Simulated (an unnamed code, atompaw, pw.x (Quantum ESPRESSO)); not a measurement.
# From atom to crystal: PAW (atompaw) potential for H (Z = 1)

atompaw 4.2.0.5 input, output lines left out:

```
H 1
GGA-PBE scalarrelativistic loggrid 1500 logderivrange -2 5 176
1 0 0 0 0 0
1 0 1
0 0 0
v
1
1.10 0.80 1.05 0.60
y
-0.15
n
y
0.05
y
1.75
n
custom polynom2 7 10 vanderbiltortho sinc
bessel
1.10
1.10
1.10
1.05
```

Atomic tests: cutoffs needed: 12 Ry and 18 Ry (the cutoffs (Ry, on a coarse ladder) from which the occupation-weighted sum of valence levels, in a spherical-Bessel basis at the reference potential, stays within 10 and 1 mRy of its value at 400 Ry); ghost test: no extra level below or beside the all-electron valence levels (s, p, d, f tested) (spherical-Bessel basis up to 400 Ry, 20 bohr box); lowest eigenvalue of the overlap operator: 0.98 (s channel).

Crystal test: fcc H in pw.x 7.5, no spin, 18³ k-points, Fermi–Dirac smearing 0.01 Ry, cutoffs 40/400 Ry. The lattice is a test structure that the element need not adopt, and mesh and smearing are coarse.

pw.x input:

```
&control
  calculation='scf', prefix='x', pseudo_dir='./', outdir='./tmp', tstress=.true., disk_io='low'
/
&system
  ibrav=0, nat=1, ntyp=1, ecutwfc=40, ecutrho=400, nbnd=7,
  occupations='smearing', smearing='fd', degauss=0.01
/
&electrons
  conv_thr=1e-09, mixing_beta=0.4, electron_maxstep=70
/
ATOMIC_SPECIES
H 1.0 H.UPF
CELL_PARAMETERS angstrom
  0.00000000 1.14152561 1.14152561
  1.14152561 0.00000000 1.14152561
  1.14152561 1.14152561 0.00000000
ATOMIC_POSITIONS crystal
H 0.0000 0.0000 0.0000
K_POINTS automatic
18 18 18 0 0 0
```

```bash
pw.x < H.scf.in > H.scf.out
```

Task: How does the run end?

Result: It converges; the pressure is 0.03 GPa against -0.20 GPa from all-electron LAPW.  The log shows:

```
Message from routine setup:
     using ibrav=0 with symmetry is DISCOURAGED, use correct ibrav instead
     lattice parameter (alat)  =       3.0507  a.u.
     unit-cell volume          =      20.0763 (a.u.)^3
     number of electrons       =         1.00
     number of Kohn-Sham states=            7
     kinetic-energy cutoff     =      40.0000  Ry
     charge density cutoff     =     400.0000  Ry
     scf convergence threshold =      1.0E-09
     Exchange-correlation= SLA PW PBX PBC
     number of k points=   195  Fermi-Dirac smearing, width (Ry)=  0.0100
     iteration #  1     ecut=    40.00 Ry     beta= 0.40
     total energy              =      -1.07572400 Ry
     estimated scf accuracy    <       0.00000683 Ry
     iteration #  2     ecut=    40.00 Ry     beta= 0.40
     total energy              =      -1.07578560 Ry
     estimated scf accuracy    <       0.00000266 Ry
     iteration #  3     ecut=    40.00 Ry     beta= 0.40
     total energy              =      -1.07578604 Ry
     estimated scf accuracy    <          8.8E-09 Ry
     iteration #  4     ecut=    40.00 Ry     beta= 0.40
     total energy              =      -1.07578614 Ry
     estimated scf accuracy    <          3.7E-09 Ry
     iteration #  5     ecut=    40.00 Ry     beta= 0.40
     the Fermi energy is     3.7912 ev
!    total energy              =      -1.07578615 Ry
     estimated scf accuracy    <          7.4E-13 Ry
     smearing contrib. (-TS)   =      -0.00045524 Ry
     convergence has been achieved in   5 iterations
          total   stress  (Ry/bohr**3)                   (kbar)     P=        0.26
```

Cost: one of the runs behind this, made with atompaw, took 0.35 s on one thread of Intel Xeon Platinum 8488C. Command: `atompaw < H.input > H.log`. The machine was shared, so the time is rough.
